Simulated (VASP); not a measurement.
Input of a VASP 6.6.1 run:

The input INCAR:

```
SYSTEM = CdTe
PREC = Accurate ; ENCUT = 500
EDIFF = 1E-6 ; ISMEAR = 0
SIGMA = 0.02 ; LREAL = .FALSE.
LASPH = .TRUE. ; NELM = 120
ALGO = Normal ; ISIF = 2
LWAVE = .FALSE. ; LCHARG = .TRUE.
GGA = PE ; LELF = .TRUE.
LVHAR = .TRUE. ; NBANDS = 16
GGA_COMPAT = .FALSE.
```

KPOINTS

```
Automatic mesh
0
G
  10 10 10
  0 0 0
```

The input POSCAR:

```
CdTe
1.0
    0.0000000000      3.3417894369      3.3417894369
    3.3417894369      0.0000000000      3.3417894369
    3.3417894369      3.3417894369      0.0000000000
Cd Te
1 1
Direct
    0.0000000000      0.0000000000      0.0000000000
    0.2500000000      0.2500000000      0.2500000000
```

Potentials or basis: VASP PAW PBE potentials, release 64 (Cd, Te).

Command:

```bash
$ cat potpaw_PBE.64/Cd/POTCAR potpaw_PBE.64/Te/POTCAR > POTCAR
$ mpirun -np 1 vasp_std > vasp.out
```

(1) Estimate the band gap on the k mesh.

(2) Predict the pressure.

Results:

(1) 0.50 eV.

(2) -0.9 GPa.

Caveat: semilocal functionals underestimate gaps, and a narrow one can read as zero; spin-orbit coupling is left out, which moves the levels of the heavy elements.

**What was measured.**

A printed reference work, data compilation reports, for a bulk crystal of CdTe at 0 K: band gap 1.607 eV.

A measured gap of CdTe is 1.607 eV (0 K; a printed reference work, data compilation); the calculated 0.50 eV misses it by -1.11 eV. So large a miss can be the level of theory's own, or it may mean another phase, state or a wrong row. Spin-orbit coupling on Cd, Te is left out. The value is that of PBE, without temperature or zero-point motion. Semilocal functionals fall short of measured gaps as a rule.

Timing: the PBE single point behind this (2 atoms in its input) needed 51 s of wall time on one MPI rank of Intel Xeon 8481C. The host was shared, so the time is rough.
